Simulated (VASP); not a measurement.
# C₂H₄O, nudged elastic band: which settings are enough?

C₂H₄O, molecule in box, 7 atoms in the cell. PBE with D4, nudged elastic band; PAW potentials O, C, H (PBE set). VASP 6.6.1.

Wanted: barrier within 0.02 eV.

Path: methyl rotation in CH3CHO; Moving images: 3.

The series start from Cutoff ENCUT (eV): 400; SCF threshold EDIFF (eV): 1e-5; PREC: Normal; LREAL: no. Each series keeps the choices made before it, and each single choice may use up half of a tolerance. Times cover all steps of a run.

## Cutoff ENCUT (eV)

| Cutoff ENCUT (eV) | Barrier (eV) | Time (s) |
|---|---|---|
| 350 | 0.051 | 355 |
| 400 | 0.051 | 421 |
| 450 | 0.050 | 507 |
| 500 | 0.050 | 545 |
| 550 | 0.050 | 679 |
| 600 (reference) | 0.050 | 717 |

Chosen: 350, the loosest value from which every tighter one stays within half of the tolerance.

## SCF threshold EDIFF (eV)

| SCF threshold EDIFF (eV) | Barrier (eV) | Time (s) |
|---|---|---|
| 0.001 | 0.051 | 309 |
| 0.0001 | 0.051 | 286 |
| 1e-5 | 0.051 | 355 |
| 1e-6 (reference) | 0.051 | 462 |

Chosen: 0.001.

## PREC

| PREC | Barrier (eV) | Time (s) |
|---|---|---|
| Normal | 0.051 | 309 |
| Accurate | 0.050 | 479 |

Chosen: Normal; no other choice that stays within half of the tolerance saves 30 % of the time.

## LREAL

| LREAL | Barrier (eV) | Time (s) |
|---|---|---|
| no | 0.051 | 309 |
| Auto | 0.051 | 256 |

Chosen: no.

## All choices together

| Input | Barrier (eV) | Time (s) |
|---|---|---|
| chosen settings | 0.051 | 309 |
| reference settings throughout | 0.050 | 982 |

The tolerance is met.

## The input

INCAR.step1:
```
SYSTEM = H4C2O
ALGO = Normal
EDIFF = 0.001
EDIFFG = -0.02
ENCUT = 350
GGA = PE
IBRION = 2
ISIF = 2
ISMEAR = 0
ISYM = 0
IVDW = 13
LASPH = .TRUE.
LCHARG = .FALSE.
LREAL = .FALSE.
LWAVE = .FALSE.
NELM = 100
NSW = 100
POTIM = 0.5
PREC = Normal
SIGMA = 0.01
```

INCAR.step3, as INCAR.step1 but for:
```
- EDIFFG = -0.02
- IBRION = 2
- ISIF = 2
- NSW = 100
- POTIM = 0.5
+ EDIFFG = -0.05
+ IBRION = 1
+ IMAGES = 3
+ NSW = 200
+ POTIM = 0.3
+ SPRING = -5
```

KPOINTS:
```
k-points
0
Gamma
  1 1 1
```

00/POSCAR:
```
H4C2O
1.0
   10.0000000000      0.0000000000      0.0000000000
    0.0000000000     10.5000000000      0.0000000000
    0.0000000000      0.0000000000      9.0000000000
O C H
1 2 4
Direct
    0.6605047960      0.5427567945      0.5001862113
    0.5387678892      0.5516086837      0.5002015230
    0.4445244555      0.4406234113      0.5002075777
    0.4898662960      0.6481732750      0.5002130946
    0.4992716273      0.3498749353      0.5002106325
    0.3782027484      0.4465228889      0.5981862178
    0.3782006642      0.4465180435      0.4022291642
```

01/POSCAR:
```
H4C2O
1.0
   10.0000000000      0.0000000000      0.0000000000
    0.0000000000     10.5000000000      0.0000000000
    0.0000000000      0.0000000000      9.0000000000
O C H
1 2 4
Direct
    0.6609448713      0.5427629996      0.5004411608
    0.5396586444      0.5534267024      0.5004794945
    0.4463639362      0.4437447471      0.5008491756
    0.4901941347      0.6486561471      0.5004303682
    0.4857660620      0.3585146034      0.5565904630
    0.3496973499      0.4654407708      0.5546310170
    0.4167134780      0.4135320618      0.3880127419
```

02/POSCAR:
```
H4C2O
1.0
   10.0000000000      0.0000000000      0.0000000000
    0.0000000000     10.5000000000      0.0000000000
    0.0000000000      0.0000000000      9.0000000000
O C H
1 2 4
Direct
    0.6598605706      0.5423632759      0.5007511388
    0.5380550706      0.5521626092      0.5007511388
    0.4432448706      0.4412796569      0.5007511388
    0.4903309706      0.6475113711      0.5007511388
    0.4596915713      0.3831608460      0.5994530230
    0.3399193462      0.4756806055      0.4984298659
    0.4582360769      0.3839196675      0.4005469770
```

03/POSCAR:
```
H4C2O
1.0
   10.0000000000      0.0000000000      0.0000000000
    0.0000000000     10.5000000000      0.0000000000
    0.0000000000      0.0000000000      9.0000000000
O C H
1 2 4
Direct
    0.6608366751      0.5430275682      0.5007200427
    0.5395372647      0.5534978712      0.5006349302
    0.4461321359      0.4439464175      0.4998178127
    0.4898499072      0.6485968347      0.5008243046
    0.4172984441      0.4128855021      0.6123233853
    0.3503419655      0.4652528513      0.4439833451
    0.4853420840      0.3588709872      0.4431306004
```

04/POSCAR:
```
H4C2O
1.0
   10.0000000000      0.0000000000      0.0000000000
    0.0000000000     10.5000000000      0.0000000000
    0.0000000000      0.0000000000      9.0000000000
O C H
1 2 4
Direct
    0.6602920615      0.5432975651      0.5006244045
    0.5385281118      0.5517223339      0.5005052014
    0.4447215291      0.4405575246      0.4999893035
    0.4891778935      0.6480187239      0.5007877164
    0.3782316219      0.4460100868      0.5978439720
    0.3786168597      0.4464203068      0.4018395401
    0.4997703990      0.3500514911      0.4998442832
```

POSCAR.step1:
```
H4C2O
1.0
   10.0000000000      0.0000000000      0.0000000000
    0.0000000000     10.5000000000      0.0000000000
    0.0000000000      0.0000000000      9.0000000000
O C H
1 2 4
Direct
    0.6600806538      0.5421925896      0.5002049173
    0.5382751538      0.5519919230      0.5002049173
    0.4434649538      0.4411089706      0.5002049173
    0.4905510538      0.6473406849      0.5002049173
    0.4996805538      0.3521472563      0.5002049173
    0.3786430538      0.4456483039      0.5980878062
    0.3786430538      0.4456483039      0.4023220284
```

POSCAR.step2:
```
H4C2O
1.0
   10.0000000000      0.0000000000      0.0000000000
    0.0000000000     10.5000000000      0.0000000000
    0.0000000000      0.0000000000      9.0000000000
O C H
1 2 4
Direct
    0.6594204042      0.5427046485      0.5007511388
    0.5376149042      0.5525039818      0.5007511388
    0.4428047042      0.4416210294      0.5007511388
    0.4898908042      0.6478527437      0.5007511388
    0.3797136063      0.4451880255      0.5994530230
    0.3807886616      0.4439842706      0.4005469770
    0.4991053922      0.3522233326      0.4984298659
```

Commands (each step's output is kept before the next begins):
```
cat potpaw_PBE.64/O/POTCAR potpaw_PBE.64/C/POTCAR potpaw_PBE.64/H/POTCAR > POTCAR
cp INCAR.step1 INCAR
cp POSCAR.step1 POSCAR
mpirun -np 2 vasp_gam > vasp.out
cp POSCAR.step2 POSCAR
mpirun -np 2 vasp_gam > vasp.out
# 00 and 04 hold the relaxed ends, the second shifted as a whole so that the mean position stays; the images between are interpolated (pair-distance (IDPP), through a guessed midpoint)
cp INCAR.step3 INCAR
mpirun -np 3 vasp_gam > vasp.out
```

The chosen input took VASP 6.6.1 309 s on up to 3 cores (Intel Xeon Platinum 8259CL @ 2.50GHz (Skylake/Cascade Lake)), a shared host.
